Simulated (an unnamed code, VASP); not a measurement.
**One calculation of Sr, two programs**

```
Sr
1.0
     7.21194    0.00000    0.00000
    -3.60597    6.24572    0.00000
     0.00000    0.00000    4.42123
Sr
3
Direct
  0.00000 0.00000 0.00000
  0.33333 0.66667 0.50000
  0.66667 0.33333 0.50000
```

Alike in both runs: task relaxation of cell and atoms; functional PBE; k mesh 9 × 9 × 10; occupations gaussian, width 0.1 eV; no spin polarisation.

```csv
,VASP,unnamed code
version,VASP 6.6.1,unnamed code
potentials or method,"VASP PAW PBE potentials, release 64 (Sr_sv)","scalar-relativistic, plane waves, PAW"
plane-wave cutoff (eV),600,420
valence electrons in the cell,30,30
```

```tsv
	VASP	unnamed code	unnamed code less VASP
gap on the k mesh at the Fermi level, each at its own relaxed structure (eV)	none	none	-
relaxed volume (Å³/atom)	55.40	55.26	-0.136
relaxed cell length with the largest relative difference (Å)	6.851	6.842	-0.0086
energy change over the relaxation (meV/atom)	-57	-57	-0.3
```

A gap of «none» marks a metal or a gap that the smearing closes.

Caveats: the volume moved by over 15 % (VASP).
